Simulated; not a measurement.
All numbers below come from DFT PBE, scalar-relativistic, plane waves, PAW. All cells share a 420 eV cutoff and Γ-centred k meshes spaced at most about 0.3 Å⁻¹ (about 0.25 or finer for metals, 2π included). No spin polarisation.

Temperature and zero-point effects are left out.

Question: Order these relaxed structures of InGe₃S₂ by energy, lowest first, with the energy over the lowest of them.
A.

Space group I4/mmm (No. 139). a = 5.543 Å, b = 5.543 Å, c = 9.631 Å, α = 90.00°, β = 90.00°, γ = 90.00°
| atom | site | symmetry | x | y | z |
| --- | --- | --- | --- | --- | --- |
| In | 2b | 4/mmm | 0.5000 | 0.5000 | 0.0000 |
| Ge | 4c | mmm. | 0.0000 | 0.5000 | 0.0000 |
| Ge | 2a | 4/mmm | 0.0000 | 0.0000 | 0.0000 |
| S | 4d | -4m2 | 0.0000 | 0.5000 | 0.2500 |

B.

Space group P-3m1 (No. 164). a = 3.683 Å, b = 3.683 Å, c = 10.865 Å, α = 90.00°, β = 90.00°, γ = 120.00°
| atom | site | symmetry | x | y | z |
| --- | --- | --- | --- | --- | --- |
| In | 1a | -3m. | 0.0000 | 0.0000 | 0.0000 |
| Ge | 2d | 3m. | 0.3333 | 0.6667 | 0.1993 |
| Ge | 1b | -3m. | 0.0000 | 0.0000 | 0.5000 |
| S | 2d | 3m. | 0.3333 | 0.6667 | 0.6501 |

C.

Space group Cmmm (No. 65). a = 7.498 Å, b = 9.975 Å, c = 3.719 Å, α = 90.00°, β = 90.00°, γ = 90.00°
```
atom  site  symmetry       x       y       z
  In    2b       mmm  0.5000  0.0000  0.0000
  Ge    4i       m2m  0.5000  0.2836  0.0000
  Ge    2d       mmm  0.0000  0.0000  0.5000
   S    4f     ..2/m  0.2500  0.2500  0.5000
```

Answer: B (0 meV/atom), C (119 meV/atom), A (269 meV/atom). Counting Ge or S atoms around In (for each partner element, those within 1.25 times its shortest distance or 1.15 times the sum of covalent radii, where it is the nearest in units of that sum or under 1.3): B has In 6; C has In 2; A has In 4. All come from invented guesses.

In P-3m1, Cmmm, I4/mmm an odd number of electrons in the primitive cell allows no gap without spin; a larger cell or a magnetic state could open one. Cells relaxed within their symmetry can be saddle points. Some candidate types were left out of the draw beforehand, so a known form may be missing.
